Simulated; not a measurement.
# BePt (P1): convergence with k mesh

Aim: find how far k mesh must go before the results for BePt settle, at r2SCAN. This setting moves, with any that are tied to it; all else stays.

Program: an electronic-structure code. These are calculated values, not measurements. Logs are shortened: lines on timing, memory, paths and dates and some standing lists are left out, and cuts for length are marked.

## (1) The cell of the first run

The typed cell holds 2 atoms: a = 3.228 Å, b = 3.228 Å, c = 3.228 Å, α = 60.00°, β = 60.00°, γ = 60.00°.

The cell was built by a generator and needn't be a form met in nature.

The cell isn't the ideal one: atoms moved at random, drawn with an rms of 0.05 Å.

## (2) With k mesh 3 × 3 × 3

The input, input.yaml:

```yaml
crystal:
  lattice:
    - [0.0, 2.28249405, 2.28249405]
    - [2.28249405, 0.0, 2.28249405]
    - [2.28249405, 2.28249405, 0.0]
  atoms:
    - { symbol: Be, position: [0.0152, 0.015743, -0.027654] }
    - { symbol: Pt, position: [0.494798, 0.481817, 0.513172] }
hamiltonian:
  xc: r2scan
  pseudopotentials: { kind: nc, accuracy: standard }
kpoints:
  mp_grid: { grid: [3, 3, 3] }
scf:
  occupations: { method: cold, width: 0.05 }
output:
  forces: true
  stress: true
  eigenvalues: true
```

Potentials or basis: PseudoDojo standard (PBE files).

The run is started by

```sh
$ dft run input.yaml --threads 2 --pin off --max-ram 5632MiB --backend cpu --events-out ev --progress --plain --runs-dir out
```

Output:

```text
Warning: hamiltonian.xc reads the kinetic-energy density τ on the library's norm-conserving files, and those of Be, Pt were made for PBE. This build holds files of Be, Pt that were made for r²SCAN, which a deck under this functional can read where it names no table (hamiltonian.pseudopotentials.accuracy or source), types no xc_functional and has no exact exchange, max_exx_coeff or level of output.embedding that keeps them out. To compare such runs, type hamiltonian.pseudopotentials: {kind: paw, frozen_core: stored} on both or, where PAW refuses one, {kind: nc, accuracy: standard}
Warning: RAYON_NUM_THREADS=2 ignored (pool sized by the plan → 2); use --threads N
Engine: dft, aarch64-unknown-linux-gnu
Pseudopotentials: kind: nc
Pseudopotential: Be, nc, valence charge 4, recommended cutoff 1197.300995 eV (normal), Be.nc.paw (PseudoDojo's, or run here from an input of PseudoDojo's; its table is named by hamiltonian.pseudopotentials.accuracy)
Pseudopotential: Pt, nc, valence charge 18, recommended cutoff 1142.878222 eV (normal), Pt.nc.paw (PseudoDojo's, or run here from an input of PseudoDojo's; its table is named by hamiltonian.pseudopotentials.accuracy)
Functional definition: r2SCAN
  parameter k0 = 0.174
  parameter k1 = 0.065
  parameter a1 = 4.9479
  exchange = r2scan_x(k0 = k0, k1 = k1, a1 = a1)
  correlation = r2scan_c
Crystal: 2 atoms, lattice volume = 23.783 Å³
Basis set: ecut = 1197.300995 eV, 2229 PW (Γ), exchange–correlation on 160×160×160 points (64 copies of the dense FFT grid, shifted against one another)
Bands: 15, of which v1, the nominal top of the filled ones, is band 11 counted from 1 (10 counted from 0)
Symmetry: 1 space group operations
Space group: P1 (ITA 1), of the structure as read, at distance tolerance 2.9e-5 Å
k-points: 14 of 27 (time reversal used)
Non-local potential: Be, projectors of the file, l = 0: 2, l = 1: 2
Non-local potential: Pt, projectors of the file, l = 0: 2, l = 1: 2, l = 2: 2, l = 3: 2
Initial density: superposition of atomic densities (chi_scale 0.1, normalization cell, long waves kept (reshape's long-wave potential 0.00 eV rms))
Initial wavefunctions: pseudopotential atomic-orbital guess
Functional: x = r2scan, c = r2scan; τ floored in thin density (d = 2e-4 eV/Å³)
[... 8 lines left out ...]
SCF iter   8: F=-3982.159994 eV  HF=-3982.159994 eV  |F-HF|=3.01e-9  |Δ(HF+E_count)|=   7.93e-9  S|Δr|=    0.00e0  Δρ=4.55e-6  dr2=8.59e-10  dr2_τ=6.56e-9  ethr=3.87e-10  ⟨swp⟩=5.3  Hψ=839  notcnv=0
SCF 1 converged in 8 iterations: F = -3982.159994 eV  dr2 = 8.59e-10
SCF converged after 8 iterations
Stability not checked: this state was not tested for a lower state beside it, because cold or Methfessel-Paxton smearing, or corrected tetrahedra, fill the levels in a way that the test cannot read (fill_not_monotonic; see scf.lower_state_search)
Free energy (F): -3982.159994 eV
Harris-Foulkes:  -3982.159994 eV  (|F-HF|=3.01e-9)
Internal energy: -3982.159994 eV  (E = F + TS)
E sigma→0 (E₀):  -3982.159994 eV
Fermi energy:    17.870624 eV
Step filling:    the computed levels leave a gap of 2.7544 eV = 55.1 smearing widths at the electron count; against every level under it full and every level over it empty, smearing changes F+E_penalty+E_count by +0.00e0 meV and its σ→0 estimate by +0.00e0 meV
--- Per-component energies (eV) ---
  E_band       = -400.948060
  E_kinetic    = 1261.257963
  E_local      = -2453.695431  (includes V_loc(G=0)·N_el)
  E_nonlocal   = -21.146151
  E_hartree    = 700.160168
  E_xc         = -764.277700
  E_vxc        = -623.963918  (∫ρ·V_xc dr)
  E_vtau       = 36.279012  (kinetic-family band-sum trace: ∫τ·v_τ [+ j·A + Jᵃ·Aᵃ] dr)
  E_ewald      = -2704.458844
  E_smearing   = -0.000000  (= −TS)
  E_closure    = -0.000000  (closes the sum)
  Σ components = -3982.159994   (vs F -3982.159994, Δ=0.00e0)
--- Forces (eV/Å), atoms counted from 1 ---
  atom   1  Be     0.08618453     0.25927838    -0.76634065
  atom   2  Pt    -0.08619602    -0.25928518     0.76640854
  max |Σ_I F_I| component: 6.79e-5 eV/Å
--- Stress (GPa, compression-positive) ---
        1.323943      -0.042690       0.117164
       -0.042690       1.907940       0.348381
        0.117164       0.348381       5.975345
  P = ⅓ Tr σ = 3.0691 GPa (30.691 kbar)
--- Band table (eV; the first three rows and the last of 14) ---
  k-point 0: bands = ["-84.4845", "-83.8132", "-36.9850", "-36.9688", "-36.9669", "6.6926", "13.3822", "13.3890", "13.4332", "14.0301", "14.1148", "24.0447", "24.0492", "24.1273", "30.2919"]
  k-point 1: bands = ["-84.4817", "-83.8134", "-37.0417", "-36.9919", "-36.9790", "8.9599", "12.6060", "12.6380", "12.9276", "14.8504", "14.8655", "20.0927", "27.2822", "27.4098", "29.1279"]
  k-point 2: bands = ["-84.4816", "-83.8134", "-37.0439", "-36.9911", "-36.9776", "8.9626", "12.6080", "12.6457", "12.9390", "14.8440", "14.8639", "20.0763", "27.1986", "27.3860", "29.1959"]
  k-point 13: bands = ["-84.4803", "-83.8128", "-37.0464", "-37.0326", "-36.9969", "11.1299", "11.7335", "12.8052", "13.2500", "15.2819", "16.3764", "19.3359", "20.7740", "24.4228", "29.9971"]
```

It took 5.7 s on 2 threads of Arm Neoverse V1, shared host; peak memory 0.46 GiB.

Results:

| Item | Value |
| --- | --- |
| Free energy | -3982.1600 eV |
| Pressure | 3.1 GPa |
| Largest force | 0.814 eV/Å |
| Band gap on the k mesh | 2.75 eV, indirect (least direct gap 2.78 eV) |

## (3) With k mesh 4 × 4 × 4

Edit input.yaml of step 2 so:

```diff
@@ -12,3 +12,3 @@
 kpoints:
-  mp_grid: { grid: [3, 3, 3] }
+  mp_grid: { grid: [4, 4, 4] }
 scf:
```

Potentials or basis: PseudoDojo standard (PBE files).

The run is started by

```sh
$ dft run input.yaml --threads 2 --pin off --max-ram 5632MiB --backend cpu --events-out ev --progress --plain --runs-dir out
```

Wall time 7.6 s (2 threads of Arm Neoverse V1, shared host); peak memory 0.5 GiB.

Results:

```yaml
Free_energy: -3981.4307 eV
Pressure: 11.9 GPa
Largest_force: 0.658 eV/Å
Band_gap_on_the_k_mesh: none (metal or under the smearing width)
```

## (4) With k mesh 5 × 5 × 5

Edit input.yaml of step 3 so:

```diff
@@ -12,3 +12,3 @@
 kpoints:
-  mp_grid: { grid: [4, 4, 4] }
+  mp_grid: { grid: [5, 5, 5] }
 scf:
```

The run is started by

```sh
$ dft run input.yaml --threads 2 --pin off --max-ram 5632MiB --backend cpu --events-out ev --progress --plain --runs-dir out
```

Run time: 17 s. Hardware: 2 threads of Arm Neoverse V1, shared host; peak memory 0.53 GiB.

Results:

* Free energy: -3981.5754 eV
* Pressure: 8.7 GPa
* Largest force: 0.751 eV/Å
* Band gap on the k mesh: 0.24 eV, direct

## (5) With k mesh 6 × 6 × 6

Edit input.yaml of step 4 so:

```diff
@@ -12,3 +12,3 @@
 kpoints:
-  mp_grid: { grid: [5, 5, 5] }
+  mp_grid: { grid: [6, 6, 6] }
 scf:
```

The run is started by

```sh
$ dft run input.yaml --threads 2 --pin off --max-ram 5632MiB --backend cpu --events-out ev --progress --plain --runs-dir out
```

Wall time 20 s (2 threads of Arm Neoverse V1, shared host); peak memory 0.57 GiB.

Results:

| Property | Result |
| --- | --- |
| Free energy | -3981.5156 eV |
| Pressure | 10.3 GPa |
| Largest force | 0.693 eV/Å |
| Band gap on the k mesh | none (metal or under the smearing width) |

## (6) With k mesh 7 × 7 × 7

Edit input.yaml of step 5 so:

```diff
@@ -12,3 +12,3 @@
 kpoints:
-  mp_grid: { grid: [6, 6, 6] }
+  mp_grid: { grid: [7, 7, 7] }
 scf:
```

Potentials or basis: PseudoDojo standard (PBE files).

The run is started by

```sh
$ dft run input.yaml --threads 2 --pin off --max-ram 5632MiB --backend cpu --events-out ev --progress --plain --runs-dir out
```

Wall time 34 s (2 threads of Arm Neoverse V1, shared host); peak memory 0.62 GiB.

It converged, with:

* Free energy: -3981.5609 eV
* Pressure: 9.1 GPa
* Largest force: 0.768 eV/Å
* Band gap on the k mesh: 0.26 eV, indirect (least direct gap 0.58 eV)

## (7) With k mesh 9 × 9 × 9

Edit input.yaml of step 6 so:

```diff
@@ -12,3 +12,3 @@
 kpoints:
-  mp_grid: { grid: [7, 7, 7] }
+  mp_grid: { grid: [9, 9, 9] }
 scf:
```

The run is started by

```sh
$ dft run input.yaml --threads 2 --pin off --max-ram 5632MiB --backend cpu --events-out ev --progress --plain --runs-dir out
```

It took 52 s on 2 threads of Arm Neoverse V1, shared host; peak memory 0.82 GiB.

It converged, with:

```yaml
Free_energy: -3981.5491 eV
Pressure: 9.7 GPa
Largest_force: 0.773 eV/Å
Band_gap_on_the_k_mesh: none (metal or under the smearing width)
```

## (8) With k mesh 11 × 11 × 11

Edit input.yaml of step 7 so:

```diff
@@ -12,3 +12,3 @@
 kpoints:
-  mp_grid: { grid: [9, 9, 9] }
+  mp_grid: { grid: [11, 11, 11] }
 scf:
```

The run is started by

```sh
$ dft run input.yaml --threads 2 --pin off --max-ram 5632MiB --backend cpu --events-out ev --progress --plain --runs-dir out
```

Run time: 93 s. Hardware: 2 threads of Arm Neoverse V1, shared host; peak memory 1.1 GiB.

It converged, with:

```
Free energy            : -3981.5502 eV
Pressure               : 9.5 GPa
Largest force          : 0.768 eV/Å
Band gap on the k mesh : none (metal or under the smearing width)
```

## (9) With k mesh 14 × 14 × 14

Edit input.yaml of step 8 so:

```diff
@@ -12,3 +12,3 @@
 kpoints:
-  mp_grid: { grid: [11, 11, 11] }
+  mp_grid: { grid: [14, 14, 14] }
 scf:
```

Potentials or basis: PseudoDojo standard (PBE files).

The run is started by

```sh
$ dft run input.yaml --threads 2 --pin off --max-ram 5632MiB --backend cpu --events-out ev --progress --plain --runs-dir out
```

It took 3.1 min on 2 threads of Arm Neoverse V1, shared host; peak memory 1.9 GiB.

It converged, with:

```yaml
Free_energy: -3981.5480 eV
Pressure: 9.6 GPa
Largest_force: 0.758 eV/Å
Band_gap_on_the_k_mesh: none (metal or under the smearing width)
```

## (10) With k mesh 16 × 16 × 16

Edit input.yaml of step 9 so:

```diff
@@ -12,3 +12,3 @@
 kpoints:
-  mp_grid: { grid: [14, 14, 14] }
+  mp_grid: { grid: [16, 16, 16] }
 scf:
```

The run is started by

```sh
$ dft run input.yaml --threads 2 --pin off --max-ram 5632MiB --backend cpu --events-out ev --progress --plain --runs-dir out
```

It took 4.7 min on 2 threads of Arm Neoverse V1, shared host; peak memory 2.6 GiB.

Results (log left out):

| Item | Value |
| --- | --- |
| Free energy | -3981.5494 eV |
| Pressure | 9.6 GPa |
| Largest force | 0.760 eV/Å |
| Band gap on the k mesh | none (metal or under the smearing width) |

## (11) The series at a glance

```tsv
k mesh	energy less the tightest run, at zero smearing (meV/atom)	pressure (GPa)	largest force (eV/Å)	gap on the mesh (eV)	SCF cycles	CPU time (s)	peak memory (GiB)
3 × 3 × 3	-305.31	3.07	0.814	2.754	8	11	0.46
4 × 4 × 4	59.51	11.94	0.658	0.000	7	15	0.5
5 × 5 × 5	-12.99	8.66	0.751	0.240	10	34	0.53
6 × 6 × 6	17.07	10.31	0.693	0.000	8	40	0.57
7 × 7 × 7	-5.74	9.10	0.768	0.261	9	68	0.62
9 × 9 × 9	0.00	9.71	0.773	0.000	7	100	0.82
11 × 11 × 11	-0.37	9.53	0.768	0.000	7	190	1.1
14 × 14 × 14	0.70	9.64	0.758	0.000	7	380	1.9
16 × 16 × 16	0.00	9.60	0.760	0.000	7	560	2.6
```

Against the tightest run, the energy stays within 1 meV/atom from 9 × 9 × 9 on; the pressure stays within 0.1 GPa from 11 × 11 × 11 on; the largest force stays within 0.005 eV/Å from 14 × 14 × 14 on; the gap on the mesh stays within 0.01 eV from 9 × 9 × 9 on. Meshes of other sizes hit other points, so gaps and Fermi surfaces needn't settle smoothly. The tightest run that finished is the yardstick and may itself not be fully converged.

Caveats: the meta-GGA runs on potentials made for a GGA; the potentials were made for another functional, which shifts forces and pressure.
